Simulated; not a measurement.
The calculation used DFT PBE, scalar-relativistic, plane waves, PAW. Settings: cutoff 420 eV, Γ-centred meshes spaced at most about 0.3 Å⁻¹, and about 0.25 Å⁻¹ or finer for metals (2π included), Gaussian smearing. No spin polarisation.

Each guess is relaxed in cell and atoms at zero pressure, on a coarse mesh first where it starts far from rest and then on a converged one. The steps can't lower the symmetry of the start, but it can rise. Energies are static (0 K, no zero-point motion).

Two unrelaxed guesses for HfB5:

Guess 1.

```
Hf B
1.0
     0.00000    3.00460    3.00460
     3.00460    0.00000    3.00460
     3.00460    3.00460    0.00000
Hf B
1 5
Direct
  0.00000 0.00000 0.00000
  0.75000 0.75000 0.75000
  0.37500 0.37500 0.87500
  0.37500 0.87500 0.37500
  0.87500 0.37500 0.37500
  0.37500 0.37500 0.37500
```

Guess 2.

```
Hf B
1.0
     3.48393    0.00000    0.00000
     0.00000    3.48393    0.00000
     0.00000    0.00000    4.67216
Hf B
1 5
Direct
  0.50000 0.50000 0.00000
  0.20217 0.20217 0.50000
  0.79783 0.79783 0.50000
  0.20217 0.79783 0.50000
  0.79783 0.20217 0.50000
  0.50000 0.50000 0.50000
```

Question: Which guess leads to the lower structure, and by how much?

Answer: Guess 1 ends lower, by 41 meV/atom. Guess 1: F-43m at 9.0 Å³/atom → F-43m at 8.7 Å³/atom; Guess 2: P4/mmm at 9.5 Å³/atom → P4/mmm at 12.3 Å³/atom. Counting B atoms around Hf (those within 1.25 times the shortest such distance or 1.15 times the sum of covalent radii; a plus sign parts nearer from farther groups), the end of guess 1 has Hf 16 and the end of guess 2 has Hf 2+8. The end of guess 1 holds B–B units of three or more atoms (shortest 1.83 Å); the end of guess 2 holds B–B nets (shortest 1.65 Å). End of guess 1. Conventional cell: a = 5.937 Å. Hf has 16 B at 2.50–2.57 Å; B on a site of symmetry -43m is surrounded by 12 B at 2.44 Å and 4 Hf at 2.57 Å; B on a site of symmetry 3m has 3 B at 1.83 Å, 6 B at 2.37–2.44 Å and 3 Hf at 2.50 Å. End of guess 2. Conventional cell: a = 4.071 Å, c = 4.440 Å. Around Hf lie 2 B at 2.22 Å and 8 B at 2.76 Å; B on a site of symmetry m2m is surrounded by 3 B at 1.65–1.74 Å, 2 B at 2.33 Å, 1 B at 2.46 Å and 2 Hf at 2.76 Å; B on a site of symmetry 4/mmm has 4 B at 1.65 Å and 2 Hf at 2.22 Å.

Ends held by symmetry can be saddle points. Neither end is the lowest form computed: that has space group P-6m2 (No. 187) and lies 0.92 eV/atom below the better end. Even the lowest of the cells shown lies +0.80 eV/atom against the elements. These runs have no spin–orbit coupling, which can matter for Hf. Some candidate types were left out of the draw beforehand, so a known form may be missing.
